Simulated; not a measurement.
# A series in volume per atom on LaP

All results are calculated. Periodic Kohn-Sham DFT of a crystal at fixed atoms; pressure and stress are positive in compression; the energy is the free energy less that of spherical unpolarised free atoms; site moments are those in the method's own spheres, positive along +z.

Cell of the first row (space group Fm-3m, No. 225):
```
cell vectors (Å)
   0.0000     2.9648     2.9648
   2.9648     0.0000     2.9648
   2.9648     2.9648     0.0000
atoms (fractions of the cell vectors)
La  0.00000  0.00000  0.00000
P   0.50000  0.50000  0.50000
```

Settings of every row: method all-electron LAPW; functional PBE; relativity scalar; k mesh 11x11x11; filling fermi-dirac; smearing width 0.08 eV; basis error target 0.25 meV/atom; nucleus gaussian.

Atom start moment: 0 on all atoms.

Limits: no spin-orbit coupling on heavy atoms; the cell comes from a prototype or a list of computed structures and needn't be the stable phase.

| row | volume per atom (Å³) | energy less free atoms (eV/atom) | pressure (GPa) |
| --- | --- | --- | --- |
| 1 | 26.061 | -6.6683 | 5.021 |
| 2 | 26.879 | ? | ? |
| 3 | 27.71 | -6.693 | 0.024 |
| 4 | 28.541 | -6.6878 | -1.99 |
| 5 | 29.373 | -6.6728 | -3.724 |

Question: what energy less free atoms and pressure should row 2 give?

Worked fit of energy less free atoms. Take u = (V_r/V)^(2/3) − 1 with V_r = 28.126 Å³ an atom, which is twice the finite (Eulerian) strain; such expansions in the strain, on which the Birch-Murnaghan equation of state is built, carry the rest volume and the bulk modulus. The shown rows have u = 0.05215, 0.00998, -0.00972, -0.02851. Least squares give energy less free atoms = −6.6917 − 0.2697 × u + 13.777 × u² eV/atom; a straight line predicts inner rows, each left out in turn, worse (root mean square 0.014 against 5.1e-05 eV/atom). All shown rows lie on it to the printed digit. Its lowest point lies at u = 0.0098, or V = 27.72 Å³ an atom, and the curvature there gives the bulk modulus at fixed shape and fractions, B = (4/9)(1 + u)² E″(u)/V = 72.2 GPa. The withheld row has u = 0.03069, so the fit gives −6.6917 − 0.2697 × (0.03069) + 13.777 × (0.03069)² = -6.6870 eV/atom.

The calculation gave -6.687 eV/atom. The fit meets it to the printed digit.

Worked fit of pressure. Take u = (V_r/V)^(2/3) − 1 with V_r = 28.126 Å³ an atom, which is twice the finite (Eulerian) strain; such expansions in the strain, on which the Birch-Murnaghan equation of state is built, carry the rest volume and the bulk modulus. The shown rows have u = 0.05215, 0.00998, -0.00972, -0.02851. Least squares give pressure = −1.0218 + 102.229 × u + 261.59 × u² GPa; a straight line predicts inner rows, each left out in turn, worse (root mean square 0.26 against 0.0015 GPa). The rows lie off it by 0.000, 0.000, 0.001, 0.000. The pressure vanishes at u = 0.0098, or V = 27.72 Å³ an atom, and there the bulk modulus at fixed shape and fractions is B = −V dP/dV = (2/3)(1 + u) dP/du = 72.3 GPa. The withheld row has u = 0.03069, so the fit gives −1.0218 + 102.229 × (0.03069) + 261.59 × (0.03069)² = 2.362 GPa.

The calculation gave 2.361 GPa. The fit lies 0.001 GPa (0.011 % of the column's range) above it, one unit of the last digit.

Time and hardware: 5 timed runs behind this (inputs of 2 atoms) took 12 to 26 s of wall time each (median 13 s), on one thread of Arm Neoverse V1. Launch command: `dft run input.yaml --threads 1 --pin off --max-ram 2048MiB --backend cpu --events-out ev --progress --plain --runs-dir out`. The hosts were shared with other jobs. The program was a development build.
